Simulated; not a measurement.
Computed with DFT PBE, scalar-relativistic, plane waves, PAW. All cells share a 420 eV cutoff and Γ-centred k meshes spaced at most about 0.3 Å⁻¹ (about 0.25 or finer for metals, 2π included). No spin polarisation.

Temperature and zero-point effects are left out.

Two forms of CaSc2 were relaxed alike.

A.

Space group R-3m:H (No. 166). a = 3.455 Å, b = 3.455 Å, c = 25.230 Å, α = 90.00°, β = 90.00°, γ = 120.00°
| atom | site | symmetry | x | y | z |
| --- | --- | --- | --- | --- | --- |
| Ca | 3a | -3m | 0.0000 | 0.0000 | 0.0000 |
| Sc | 6c | 3m | 0.6667 | 0.3333 | 0.1180 |

B.

Space group Fd-3m:1 (No. 227). a = 9.035 Å, b = 9.035 Å, c = 9.035 Å, α = 90.00°, β = 90.00°, γ = 90.00°
| atom | site | symmetry | x | y | z |
| --- | --- | --- | --- | --- | --- |
| Ca | 8b | -43m | 0.0000 | 0.0000 | 0.5000 |
| Sc | 16c | .-3m | 0.1250 | 0.1250 | 0.1250 |

**Question.** Which would you expect to be lower, and how large is the difference?

**Answer.** A is lower, by 60 meV/atom. A has space group R-3m (No. 166), 29.0 Å³/atom and no gap on its mesh; B has the cubic Laves (C15) type, space group Fd-3m (No. 227), 30.7 Å³/atom and no gap. Counting all near atoms (those within 1.25 times the shortest distance at each site; a plus sign parts nearer from farther groups), A has Ca 12, Sc 12 and B has Ca 16, Sc 6+6. The denser one is the lower, and pressure would at first widen the difference. Even the lower one lies +0.16 eV/atom against the reference forms of the elements (uncorrected), so neither is stable at this level. Both come from invented guesses.

Cells relaxed within their symmetry can be saddle points.
